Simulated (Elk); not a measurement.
# Eigenvalues along a path: Ag (bcc type), speed of light × 100

```xyz
1
Lattice="-1.6457 1.6457 1.6457 1.6457 -1.6457 1.6457 1.6457 1.6457 -1.6457" Properties=species:S:1:pos:R:3 pbc="T T T"
Ag    0.0000    0.0000    0.0000
```

The cell is a prototype at a set volume, not relaxed; it needn't be the stable phase.

Level of theory: DFT with PBE, non-relativistic, in Elk 11.2.3 (with local patches); a Γ-centred 16×16×16 k mesh, Fermi–Dirac smearing of 0.082 eV, R·Kmax = 7.5, lmax = 8, sphere radii Ag 2.56 bohr, no spin polarisation. all-electron APW+lo with Dirac cores.

This run: bcc, speed of light scaled by 100.

The speed of light is scaled for the sake of the experiment: × 100 is the non-relativistic limit, where spin–orbit splittings vanish.

Elk's basis wasn't converged run by run.

Path points, in fractions of the reciprocal vectors: Γ (0.000, 0.000, 0.000), H (0.500, -0.500, 0.500), N (0.000, 0.000, 0.500), P (0.250, 0.250, 0.250). The distance column jumps between branches of the path. Levels in eV from the Fermi level; bands 5 to 12, counted from the lowest band of the run. The gap is zero.

```
# k(1/Å) point b5 b6 b7 b8 b9 b10 b11 b12
0.000 Γ -7.09 -5.27 -5.27 -5.27 -4.06 -4.06 18.72 18.72
0.273 - -6.77 -5.24 -5.24 -5.18 -4.19 -4.01 17.42 18.59
0.545 - -5.98 -5.17 -5.17 -4.94 -4.55 -3.77 15.62 16.86
0.818 - -5.39 -5.07 -4.97 -4.97 -4.57 -2.81 14.11 14.11
1.091 - -5.63 -5.52 -4.60 -4.60 -4.15 -0.74 11.40 11.40
1.364 - -6.12 -5.97 -4.09 -4.09 -3.74 1.99 9.08 9.08
1.636 - -6.44 -6.39 -3.57 -3.57 -3.46 4.98 7.45 7.45
1.909 H -6.56 -6.56 -3.36 -3.36 -3.36 6.84 6.84 6.84
2.179 - -6.44 -6.40 -3.68 -3.58 -3.33 5.94 6.20 7.43
2.449 - -6.17 -5.95 -4.45 -4.09 -3.28 4.14 5.24 8.95
2.719 - -6.09 -5.23 -5.23 -4.38 -3.21 2.26 4.64 10.99
2.989 - -6.35 -5.78 -4.41 -4.23 -3.16 0.68 4.36 13.18
3.259 N -6.50 -5.98 -4.09 -3.95 -3.14 -0.04 4.28 13.39
3.529 - -6.39 -5.91 -4.13 -3.97 -3.39 -1.52 6.25 13.80
3.799 - -6.17 -5.74 -4.22 -4.01 -3.98 -3.60 9.80 14.98
4.069 - -6.18 -5.52 -4.97 -4.61 -4.23 -4.03 13.71 16.72
4.339 - -6.79 -5.33 -5.25 -5.09 -4.13 -4.05 17.22 18.33
4.609 Γ -7.09 -5.27 -5.27 -5.27 -4.06 -4.06 18.72 18.72
4.884 - -6.77 -5.32 -5.32 -5.05 -4.10 -4.10 17.57 17.57
5.160 - -6.02 -5.47 -5.47 -4.27 -4.13 -4.13 14.92 14.92
5.435 - -5.67 -5.67 -5.33 -4.09 -4.09 -2.66 12.18 12.18
5.711 - -5.77 -5.77 -4.97 -4.02 -4.02 -0.26 9.71 9.74
5.986 - -5.70 -5.70 -5.05 -3.94 -3.94 2.69 7.59 7.67
6.262 P -5.48 -5.48 -5.48 -3.91 -3.91 6.01 6.01 6.01
6.537 - -5.93 -5.25 -5.25 -3.94 -3.94 4.89 4.89 5.91
6.813 - -6.01 -5.23 -5.23 -3.94 -3.94 4.45 4.45 5.81
7.088 - -5.58 -5.55 -5.55 -3.80 -3.80 4.72 4.72 5.93
7.364 - -6.03 -6.03 -4.72 -3.59 -3.59 5.48 5.48 6.22
7.639 - -6.41 -6.41 -3.79 -3.42 -3.42 6.38 6.38 6.61
7.915 H -6.56 -6.56 -3.36 -3.36 -3.36 6.84 6.84 6.84
9.568 P -5.48 -5.48 -5.48 -3.91 -3.91 6.01 6.01 6.01
9.807 - -5.78 -5.64 -5.01 -3.96 -3.92 3.96 5.13 8.04
10.045 - -6.02 -5.92 -4.35 -4.02 -3.93 2.12 4.57 10.37
10.284 - -6.36 -5.97 -4.07 -3.94 -3.58 0.64 4.34 12.38
10.522 N -6.50 -5.98 -4.09 -3.95 -3.14 -0.04 4.28 13.39
```

Cost: the Elk run behind this took 15 s of wall time on one thread of Arm Neoverse V2. Launch command: `OMP_NUM_THREADS=1 elk`. The host was shared with other jobs, which can slow a run.
